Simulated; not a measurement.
The base level is the program, DFT PBE, scalar-relativistic, plane waves, PAW. Cutoff 420 eV, Γ-centred meshes of about 0.25 Å⁻¹ or finer for metals and 0.3 Å⁻¹ for insulators (2π included), Gaussian smearing. Collinear spin where magnetic atoms keep a moment.

Structures of CoSi, relaxed with PBE:

A. (no moments)

```
Co Si
1.0
     4.83126    0.00000    0.00000
    -2.41563    4.18399    0.00000
     0.00000    0.00000    3.73355
Co Si
3 3
Direct
  0.00000 0.50000 0.00000
  0.50000 0.50000 0.00000
  0.50000 0.00000 0.00000
  0.66667 0.33333 0.50000
  0.33333 0.66667 0.50000
  0.00000 0.00000 0.00000
```

B. (no moments)

```
Co Si
1.0
     4.43072    0.00000    0.00000
     0.00000    4.43072    0.00000
     0.00000    0.00000    4.43072
Co Si
4 4
Direct
  0.14471 0.14471 0.14471
  0.64471 0.35529 0.85529
  0.85529 0.64471 0.35529
  0.35529 0.85529 0.64471
  0.84313 0.84313 0.84313
  0.34313 0.65687 0.15687
  0.15687 0.34313 0.65687
  0.65687 0.15687 0.34313
```

With PBE the energies per atom relative to A are: B −171 meV.

Question: What do the differences become with r2SCAN (500 eV) at these PBE geometries?

Answer: The order stays B < A.

```tsv
cell	group	coarse PBE screen (meV/atom, to 10)	PBE, fine mesh (meV/atom)	r2SCAN at the PBE cell (meV/atom)	r2SCAN pressure (GPa)	gap PBE (eV)	gap r2SCAN (eV)
A	P6/mmm	0	0	0	-5.3	0.00	0.00
B	P2_13	-170	-171	-167	-7.4	0.00	0.00
```

Energies count from A, gaps are read on the mesh, and pressure is positive in compression.

The zero gap of P2_13 may come from the functional, which often closes small gaps, or the cell may be a true semimetal. Trial moments fell under 0.15 μB along the way in P6/mmm and P2_13; another start might hold them. With atoms moved at random, B came back. A had no clear such test and can be a saddle point.

Wall time of the runs, where recorded: r2SCAN single point (2 runs, 6 to 8 atoms), 32 to 80 s each on one thread; PBE cell relaxation (4 runs, 6 to 8 atoms), 75 s to 2.3 min each on one thread; PBE phonon run, 4.1 min on 3 threads. They ran on Intel Xeon at 2.5 GHz (Skylake/Cascade Lake). Launch command of the longest: `dft run input.yaml --threads 3 --pin off --max-ram 7680MiB --backend cpu --events-out ev --progress --plain --runs-dir out`. This isn't a like-for-like benchmark. The hosts were shared with other jobs. The program was a development build.
